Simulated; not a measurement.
A crystal relaxed with r2SCAN has space group P3m1 (No. 156) and a = 4.220 Å, c = 10.347 Å.

```json
{"atom": "Ga", "site": "1a", "x": "0.0000", "y": "0.0000", "z": "0.0005"}
{"atom": "Xx", "site": "1c", "x": "0.6667", "y": "0.3333", "z": "0.6733"}
{"atom": "Xx", "site": "1b", "x": "0.3333", "y": "0.6667", "z": "0.3278"}
{"atom": "As", "site": "1c", "x": "0.6667", "y": "0.3333", "z": "0.9291"}
{"atom": "As", "site": "1b", "x": "0.3333", "y": "0.6667", "z": "0.5821"}
{"atom": "As", "site": "1a", "x": "0.0000", "y": "0.0000", "z": "0.2373"}
```

The r2SCAN gap is direct at Γ: 0.05 eV. (This is within a few times the smearing of 0.02 eV, so the filling near the edges can be smeared.) HSE06 gives a direct gap of 0.34 eV at Γ. Meshes: r2SCAN 12×12×4, HSE06 6×6×2.

Q: Which element is Xx?
A. Al
B. Tl
C. In
D. B

A: C. Xx is In: In2GaAs3, ordered on the zincblende lattice (P3m1) with 6 atoms a cell. Ga has 4 As at 2.45–2.55 Å; In has 4 As at 2.61–2.65 Å; In has 4 As at 2.61–2.63 Å; As has 3 Ga at 2.55 Å and 1 In at 2.65 Å; As has 4 In at 2.61–2.63 Å; As has 1 Ga at 2.45 Å and 3 In at 2.61 Å.

No spin polarisation. The prototype was imposed, so other structures may be more stable.

No spin-orbit coupling is included; it can move band edges with weight on the heavy atoms by tenths of an eV.

Gaps or overlaps of about a tenth of an eV are at the limit of these meshes: between the points read a gap can be smaller or closed.

The meshes of the hybrids are coarse, so their gaps aren't converged to the digits shown.

Timing: 5 timed runs behind this (inputs of 6 atoms) took 32 s to 6.3 min of wall time each (median 43 s), on 4 threads of AMD EPYC (Zen 3). Of these: r2SCAN single point, 43 s; r2SCAN relaxation, 43 s; HSE06 single point, 6.3 min. Launch command: `dft run input.yaml --threads 4 --pin off --max-ram 6451MiB --backend cpu --events-out ev --progress --plain --runs-dir out`. This isn't a like-for-like benchmark. The hosts were shared, so the times are rough. The program was a development build.
